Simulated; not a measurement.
## Ti3C2: rattling a relaxed structure

The structure comes from a generated guess, relaxed at this level; another structure or a mixture of phases may lie lower.

All numbers below come from DFT PBE, scalar-relativistic, plane waves, PAW. Settings: cutoff 420 eV, Γ-centred mesh 12×12×6 on the computed 5-atom cell, Gaussian smearing of 0.10 eV; no spin polarisation.

The cell below (5 atoms, space group P-3m1 (No. 164)) is relaxed within its symmetry.

```
CELL_PARAMETERS angstrom
3.09576 0.00000 0.00000
-1.54788 2.68101 0.00000
0.00000 0.00000 7.30628
ATOMIC_POSITIONS crystal
Ti 0.66667 0.33333 0.32119
Ti 0.33333 0.66667 0.67881
Ti 0.00000 0.00000 0.00000
C 0.66667 0.33333 0.82353
C 0.33333 0.66667 0.17647
```

For the test a repeat of it with 10 atoms (edges 3.10, 5.36, 7.31 Å) was strained at random (σ = 1.5 % a component), the atoms were moved at random (σ = 0.05 Å), and all was relaxed again on a coarse 8×4×4 mesh (in the run’s order of axes) with 0.20 eV smearing, with no symmetry imposed.

Task: Does it come back?

Result: It returns, within 1 meV/atom of the unmoved cell on that mesh and with the same symmetry when read at 0.1 Å (P-1 at 0.01 Å, so small strains and shifts remain). So it is stable against the distortions that fit this cell and that this random move excites. Modes that don't fit the cell aren't tested.

Wall-clock times, where recorded: PBE single point (10 atoms), 17 s; PBE cell relaxation (2 runs, 5 to 10 atoms), 48 s to 3.4 min each. They ran on one thread of Intel Xeon Platinum 8259CL (Skylake/Cascade Lake). The times give a sense of scale, and aren't a controlled comparison. The hosts were shared with other jobs. The program was a development build.
